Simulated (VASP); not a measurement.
Set up this calculation in VASP 6.6.1, as the native input.

- Task: single point
- Functional: PBE
- Potentials or basis: VASP PAW PBE potentials, release 64 (Tb, Se)
- Cutoff: 520 eV
- k mesh: 8 × 8 × 8
- Occupations: gaussian, width 0.05 eV
- Spin: collinear spin, typed start
- Starting moments: [6.0, 0.0] μB
- Dipole correction: no
- Further INCAR settings: ALGO = Normal; EDIFF = 1e-06; NBANDS = 24

The structure of TbSe lies in POSCAR:

```
TbSe
1.0
    0.0000000000      2.8705015978      2.8705015978
    2.8705015978      0.0000000000      2.8705015978
    2.8705015978      2.8705015978      0.0000000000
Tb Se
1 1
Direct
    0.5000000000      0.5000000000      0.5000000000
    0.0000000000      0.0000000000      0.0000000000
```

The cell comes from a database or a generator and needn't be the stable form of this composition.

These files were run (other wordings do the same):

INCAR

```
ALGO     = Normal         # electronic algorithm
EDIFF    = 1E-6           # SCF threshold, eV
ENCUT    = 520            # plane-wave cutoff, eV
GGA      = PE             # functional
ISIF     = 2              # what is computed and relaxed
ISMEAR   = 0              # smearing method
ISPIN    = 2              # spin polarisation
LASPH    = True           # aspherical terms in the spheres
LCHARG   = True           # write CHGCAR
LELF     = True           # ELF
LMAXMIX  = 6              # l up to which the mixer works
LORBIT   = 11             # projections on sites
LREAL    = False          # projectors in reciprocal space
LVHAR    = True         
LWAVE    = False          # write WAVECAR
MAGMOM   = 6 0            # initial moments
NBANDS   = 24             # bands
NELM     = 150            # most SCF steps
PREC     = Accurate       # precision mode
SIGMA    = 0.05           # smearing width, eV
```

KPOINTS

```
k-points
0
Gamma
  8 8 8
```

Potentials or basis: VASP PAW PBE potentials, release 64 (Tb, Se).

Run with:

```console
$ cat potpaw_PBE.64/Tb/POTCAR potpaw_PBE.64/Se/POTCAR > POTCAR
$ mpirun -np 1 vasp_std > vasp.out
```

It gave:

| Item | Value |
| --- | --- |
| Pressure | 4.4 GPa |
| Band gap on the k mesh | none (metal or under the smearing width) |
| Net moment | 5.59 μB per cell |
| Site moments | Tb +5.52; Se -0.02 μB |
| Valence electrons inside the program's atomic spheres | Tb 16.39; Se 3.97 |

Caveat: the magnetic or orbital state may not be the lowest; spin-orbit coupling is left out, which moves the levels of the heavy elements; without U or exact exchange the f levels are misplaced, which can close gaps and shift moments and volumes.

Wall time 73 s on 1 thread of Intel(R) Xeon(R) Platinum 8488C (Sapphire Rapids), with other jobs on the host, peak memory 0.23 GiB.
